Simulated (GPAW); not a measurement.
A run of GPAW 26.7.0 is set up as follows.

File run.py:

```python
import numpy as np
from ase import Atoms
from gpaw import PW
from gpaw.dft import DFT
from gpaw.hubbard import aoom

atoms = Atoms(['Cr', 'N'],
              cell=[[2.60647773, 0.0, 0.0],
                    [0.0, 2.60647773, 0.0],
                    [0.0, 0.0, 2.60647773]],
              scaled_positions=[[0.0, 0.0, 0.0],
                                [0.5, 0.5, 0.5]],
              pbc=True)

dft = DFT(atoms,
          mode=PW(600),
          xc='LDA',
          kpts={'size': (7, 7, 7), 'gamma': True},
          occupations={'name': 'methfessel-paxton', 'order': 0, 'width': 0.05},
          setups={'Cr': ':d,8.0'},
          nbands=16,
          convergence={'density': 0.0001, 'energy': 1e-05},
          maxiter=120,
          txt='gpaw.txt')
print(f'Energy: {dft.calculate_energy():.6f} eV')
print('Forces (eV/A):')
print(dft.calculate_forces().round(4))
print('Stress (eV/A^3):', dft.calculate_stress().round(6))
dft.write_converged()
dft.write_gpw_file('gs.gpw')
for a, l in {0: 2}.items():
    setup = dft.setups[a]
    for s, D_ii in enumerate(dft.density.D_asii[a]):
        n_mm = aoom(D_ii, l, setup.l_j, setup.n_j, setup.N0_q)[0] / 2
        print(f'atom {a} spin {s} trace {n_mm.trace():.4f} eigenvalues', *np.linalg.eigvalsh(n_mm).round(3))
        np.savetxt(f'occupation-{a}-{s}.dat', n_mm, fmt='%8.4f')
```

Potentials or basis: the program's PAW data sets (release 1.2.1) made for this functional, pw.

Launch:

```sh
$ OMP_NUM_THREADS=1 python run.py
```

Question: Predict the pressure.

Answer: 11.8 GPa.

Question: Predict the band gap on the k mesh.

Answer: None (metal or under the smearing width).

Eigenvalues of the final occupation matrices:
```csv
site,spin,trace,eigenvalues
atom 1 ,1,2.44,0.07 0.07 0.07 1.12 1.12
```

Caveat: the cutoff is short for stress and forces, so pressures can be off by a GPa or more; the run has no spin polarisation; U without spin polarisation on a metal has little footing. Spin polarisation is off, so any magnetic state and its effect on volume and gap are missing.

Timing: the GPAW run behind this (2 atoms in its input) took 8.7 s on one thread of Intel Xeon at 2.7 GHz. The host was shared with other jobs.
